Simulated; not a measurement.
Computed with an electronic-structure code, DFT PBE, scalar-relativistic, plane waves, PAW. Settings: cutoff 420 eV, Γ-centred meshes spaced at most about 0.3 Å⁻¹, and about 0.25 Å⁻¹ or finer for metals (2π included), Gaussian smearing. No spin polarisation.

These are static total energies at zero pressure.

Two relaxed structures of Zr2Nb2F3:

1.

```xyz
7
Lattice="2.4470 1.4128 4.9099 -2.4470 1.4128 4.9099 0.0000 -2.8255 4.9099" Properties=species:S:1:pos:R:3 pbc="T T T"
Zr    0.0000    0.0000    0.0000
Zr    0.0000    0.0000    7.3648
Nb    0.0000    0.0000    4.4158
Nb    0.0000    0.0000   10.3138
F     0.0000   -1.4128    2.4549
F     1.2235    0.7064    2.4549
F    -1.2235    0.7064    2.4549
```

2.

```xyz
7
Lattice="3.7016 0.0000 0.0000 -1.8508 3.2056 0.0000 0.0000 0.0000 9.2676" Properties=species:S:1:pos:R:3 pbc="T T T"
Zr    1.8508    1.0685    7.4240
Zr    0.0000    2.1371    1.8437
Nb    0.0000    2.1371    5.4765
Nb    1.8508    1.0685    3.7911
F     0.0000    2.1371    8.0086
F     1.8508    1.0685    1.2590
F     0.0000    0.0000    0.0000
```

Question: Which form is favoured at zero pressure, and by what margin per atom?

Answer: Cell 1 is lower, by 76 meV/atom. Cell 1 has space group R-3m (No. 166), 14.5 Å³/atom and no gap on its mesh; cell 2 has space group P-3m1 (No. 164), 15.7 Å³/atom and no gap. Counting F atoms around Nb and Zr (those within 1.25 times the shortest such distance or 1.15 times the sum of covalent radii; the shortest distance is added where it is long for a bond; a slash parts the counts of unlike sites), cell 1 has Zr 6/6 from 2.8 Å, Nb 3 and cell 2 has Zr 3, Nb 1. The denser one is the lower, and pressure would at first widen the difference. Both come from invented guesses. The lowest form computed isn't among them: it has space group I4/mmm (No. 139), 15.3 Å³/atom and lies 0.36 eV/atom below the best shown.

In R-3m, P-3m1 an odd number of electrons in the primitive cell allows no gap without spin; a larger cell or a magnetic state could open one. A magnetic state wasn't ruled out in cells without spin, among them R-3m, P-3m1. Cells relaxed within their symmetry can be saddle points. Some candidate types were left out of the draw beforehand, so a known form may be missing.
